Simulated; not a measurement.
Input

```yaml
crystal:
  lattice:
    - [14.0, 0.0, 0.0]
    - [0.0, 14.4, 0.0]
    - [0.0, 0.0, 14.8]
  atoms:
    - { symbol: Ti, position: [0.5, 0.5, 0.5], spin: 4.0 }
  symmetry: { detect: false, time_reversal: true }
hamiltonian:
  xc: pbe
  pseudopotentials:
    kind: paw
    paw:
      Ti: "pseudopotentials/Ti.paw"
basis:
  ecutwfc: 420
  fft_grid_basis: typed
kpoints:
  mp_grid: { grid: [1, 1, 1], shift: [0, 0, 0] }
magnetization:
  spin_polarized: true
scf:
  occupations: { method: fermi_dirac, width: 0.01 }
```

Output

```
Warning: where an SCF of this run starts from atoms to list the orders of its open shells, Ti (site 0, from 0) starts with 2.00 μB on its 3d shell, in the place of the 4.00 μB that the deck gives it: its open shells can hold no more by Hund's first rule. To start from spheres of the given moment, type scf.initial_density.shell_occupations: []
Engine: dft, aarch64-unknown-linux-gnu
Pseudopotentials: kind: paw
Pseudopotential: Ti, paw, valence charge 12, recommended cutoff 420 eV (normal) 
Functional definition: PBE
  parameter kappa = 0.804
  parameter beta = 0.06672455060314922
  exchange = pbe_x(kappa = kappa, mu = beta*pi^2/3)
  correlation = pbe_c(beta = beta)
Crystal: 1 atoms, lattice volume = 2983.680 Å³
Basis set: ecut = 420 eV, 58327 PW (Γ)
Bands: 12, of which v1, the nominal top of the filled ones, is band 6 counted from 1 (5 counted from 0)
Symmetry: 1 space group operations
k-points: 1
Non-local potential: Ti, projectors of the file, l = 0: 3, l = 1: 2, l = 2: 3, l = 3: 1
PAW form: soft (Blöchl's): semilocal exchange-correlation on the pseudo side does not see the compensation charge
PAW one-centre angular grid: Ti, 590 points (default); XC on 64 Gauss nodes
Initial density: superposition of atomic densities (neutral atoms: chi_scale 0, normalization atom)
Starting moments: Σ|m| = 4 μB on 1 of 1 site
Initial wavefunctions: pseudopotential atomic-orbital guess
Functional: x = pbe(κ = 0.804, μ = 0.2195149727645171), c = pbe(β = 0.06672455060314922)
SCF iter   1: F=—  HF=-2493.721404 eV  |F-HF|=—  |Δ(HF+E_count)|=         —  Δρ=4.36e-3 (↑4.36e-3 ↓1.12e-3)  dr2=7.41e-1  dr2_m=1.70e-1  M=2.915 μB ∫|m|=2.919 μB  β_m=0.30  ethr=3.10e-3  ⟨swp⟩=6.0  Hψ=163  notcnv=0
Mixer restart at iter 1: flushing history
SCF iter   2: F=—  HF=-2493.952219 eV  |F-HF|=—  |Δ(HF+E_count)|=         —  Δρ=5.12e-3 (↑5.12e-3 ↓7.25e-4)  dr2=2.51e-1  dr2_m=1.92e-1  M=2.751 μB ∫|m|=2.758 μB  β_m=0.30  ethr=3.10e-3  ⟨swp⟩=3.0  Hψ=61  notcnv=0  defer=2
Mixer restart at iter 2: flushing history
spin=Collinear: Resta preconditioning applied to the charge; magnetization (m = ρ↑ − ρ↓) channel mixes plain (no charge-response kernel on spin).
SCF iter   3: F=—  HF=-2494.477171 eV  |F-HF|=—  |Δ(HF+E_count)|=         —  Δρ=4.77e-3 (↑4.77e-3 ↓3.55e-4)  dr2=1.64e-1  dr2_m=1.55e-1  M=2.487 μB ∫|m|=2.497 μB  β_m=1.00  ethr=2.09e-3  ⟨swp⟩=3.0  Hψ=36  notcnv=0  defer=2
SCF iter   4: F=—  HF=-2494.284116 eV  |F-HF|=—  |Δ(HF+E_count)|=   1.93e-1  Δρ=2.77e-3 (↑2.77e-3 ↓4.93e-4)  dr2=2.87e-1  dr2_m=5.30e-2  M=2.916 μB ∫|m|=2.924 μB  β_m=0.30  ethr=4.17e-4  ⟨swp⟩=3.0  Hψ=53  notcnv=0  defer=2
SCF iter   5: F=—  HF=-2494.292740 eV  |F-HF|=—  |Δ(HF+E_count)|=   8.62e-3  Δρ=2.93e-4 (↑2.93e-4 ↓1.65e-4)  dr2=9.23e-4  dr2_m=8.99e-4  M=2.705 μB ∫|m|=2.714 μB  β_m=0.30  ethr=4.17e-4  ⟨swp⟩=3.5  Hψ=65  notcnv=0  defer=2
...
SCF iter  15: F=—  HF=-2494.383267 eV  |F-HF|=—  |Δ(HF+E_count)|=   8.58e-3  Δρ=1.50e-4 (↑1.50e-4 ↓2.82e-5)  dr2=7.68e-4  dr2_m=1.94e-4  M=4.000 μB ∫|m|=4.008 μB  β_m=0.52  ethr=7.61e-6  ⟨swp⟩=4.0  Hψ=61  notcnv=0  defer=4
SCF iter  16: F=—  HF=-2494.380701 eV  |F-HF|=—  |Δ(HF+E_count)|=   2.57e-3  Δρ=2.37e-4 (↑2.37e-4 ↓4.69e-5)  dr2=1.89e-3  dr2_m=4.71e-4  M=4.000 μB ∫|m|=4.008 μB  β_m=0.76  ethr=6.40e-6  ⟨swp⟩=5.0  Hψ=47  notcnv=0  defer=5  recentre
SCF iter  17: F=—  HF=-2494.384418 eV  |F-HF|=—  |Δ(HF+E_count)|=   3.72e-3  Δρ=4.04e-5 (↑4.04e-5 ↓6.12e-6)  dr2=5.29e-5  dr2_m=1.39e-5  M=4.000 μB ∫|m|=4.008 μB  β_m=0.88  ethr=6.40e-6  ⟨swp⟩=6.5  Hψ=85  notcnv=0  defer=1
SCF iter  18: F=—  HF=-2494.384422 eV  |F-HF|=—  |Δ(HF+E_count)|=   4.24e-6  Δρ=5.19e-6 (↑5.19e-6 ↓1.71e-6)  dr2=6.45e-7  dr2_m=2.74e-7  M=4.000 μB ∫|m|=4.008 μB  β_m=0.87  ethr=4.41e-7  ⟨swp⟩=3.5  Hψ=55  notcnv=0  defer=1
SCF iter  19: F=—  HF=-2494.384420 eV  |F-HF|=—  |Δ(HF+E_count)|=   2.09e-6  Δρ=7.56e-6 (↑7.56e-6 ↓1.77e-6)  dr2=1.65e-6  dr2_m=5.12e-7  M=4.000 μB ∫|m|=4.008 μB  β_m=0.87  ethr=5.37e-9  ⟨swp⟩=4.0  Hψ=62  notcnv=0  defer=1
SCF iter  20: F=—  HF=-2494.384449 eV  |F-HF|=—  |Δ(HF+E_count)|=   2.87e-5  Δρ=1.73e-6 (↑1.73e-6 ↓3.39e-7)  dr2=7.94e-8  dr2_m=2.38e-8  M=4.000 μB ∫|m|=4.008 μB  β_m=0.94  ethr=5.37e-9  ⟨swp⟩=3.0  Hψ=60  notcnv=0  defer=1
iter 21 met the thresholds in force, and the SCF goes on: an eigenvalue changes by 11.26 meV, over its tolerance of 0.50 meV (output.eigenvalues, Limitations)
SCF iter  21: F=-2494.384451 eV  HF=-2494.384451 eV  |F-HF|=7.75e-8  |Δ(HF+E_count)|=   2.71e-6  Δρ=3.91e-7 (↑3.91e-7 ↓5.87e-8)  dr2=3.12e-9  dr2_m=9.83e-10  M=4.000 μB ∫|m|=4.008 μB  β_m=0.90  ethr=6.62e-10  ⟨swp⟩=1.0  Hψ=85  notcnv=0
iter 22 met the thresholds in force, and the SCF goes on: an eigenvalue changes by 1.67 meV, over its tolerance of 0.50 meV (output.eigenvalues, Limitations)
SCF iter  22: F=-2494.384451 eV  HF=-2494.384451 eV  |F-HF|=2.24e-9  |Δ(HF+E_count)|=   7.81e-8  Δρ=2.83e-7 (↑2.83e-7 ↓3.25e-8)  dr2=1.10e-9  dr2_m=5.47e-10  M=4.000 μB ∫|m|=4.008 μB  β_m=1.00  ethr=2.60e-11  ⟨swp⟩=1.0  Hψ=74  notcnv=0
Mixer restart at iter 22: flushing history
SCF iter  23: F=-2494.384451 eV  HF=-2494.384451 eV  |F-HF|=1.66e-10  |Δ(HF+E_count)|=   3.31e-9  Δρ=2.20e-7 (↑2.20e-7 ↓2.90e-8)  dr2=9.06e-10  dr2_m=3.29e-10  M=4.000 μB ∫|m|=4.008 μB  ethr=9.14e-12  ⟨swp⟩=1.0  Hψ=84  notcnv=0
SCF 1 converged in 23 iterations: F = -2494.384451 eV  dr2 = 9.06e-10
iteration 23: the least curvature of the free energy that was read at this close is 0.002 (0.079 in the run's own bands): near zero (its residual is 0.003), and the free energy falls along no way that was tried (none was if the reading's last walks met no value under 0.05)
SCF converged after 23 iterations
an eigenvalue changed by more than its tolerance at an iteration that met the thresholds in force, so the SCF went on 2 times, its first undamped step at iteration 22: the last check found none over its tolerance
Magnetization: 4.0000 μB (8.0000 up, 4.0000 down)
Absolute magnetization: 4.0055 μB (∫|ρ↑−ρ↓|, with the PAW one-centre terms)
Spin contamination: 0.0004 ħ² per cell (⟨S²⟩ above its minimum at these occupations)
Per-site moments (μB) at R_I (Å): [(3.999578677132319, 5.775)]
Free energy (F): -2494.384451 eV
Harris-Foulkes:  -2494.384451 eV  (|F-HF|=1.66e-10)
Internal energy: -2494.384451 eV  (E = F + TS)
E sigma→0 (E₀):  -2494.384451 eV
Fermi energy:    -2.084377 eV
--- Per-component energies (eV) ---
  E_band       = -336.993628
  E_kinetic    = 273.472372
  E_local      = -2537.232732  (includes V_loc(G=0)·N_el)
  E_nonlocal   = 17.956192
  E_hartree    = 1101.990427
  E_xc         = -93.573348
  E_vxc        = -116.543557  (∫ρ·V_xc dr)
  E_paw        = -1052.824815  (= ΣΔE_a)
  E_vpaw       = -178.628365  (= ΣTr[D̂ρ^β])
  E_aug_tail   = 0.000127  (compensation charges beyond the density's cutoff)
  E_ewald      = -204.172675
  E_smearing   = -0.000000  (= −TS)
  E_closure    = 0.000000  (closes the sum)
  Σ components = -2494.384451   (vs F -2494.384451, Δ=0.00e0)
--- Band table (eV) ---
  k-point 0 ↑: bands = ["-59.4665", "-35.8701", "-35.8701", "-35.8700", "-3.9495", "-2.5006", "-2.5005", "-2.5005", "-1.6724", "-1.6721", "-1.1863", "-1.1848"]
  k-point 0 ↓: bands = ["-57.3299", "-33.7120", "-33.7120", "-33.7118", "-1.5033", "-0.2580", "-0.2570", "0.1917", "0.3364", "0.3425", "0.3426", "0.6923"]
```

Command:

```sh
dft run input.yaml --threads 4 --pin off --max-ram 8192MiB --backend cpu --events-out ev --progress --plain --runs-dir out
```

On 4 threads of Arm Neoverse V1 (shared host) this took about 46 s of wall time and 170 s of CPU time, with 1.6 GiB at the peak.
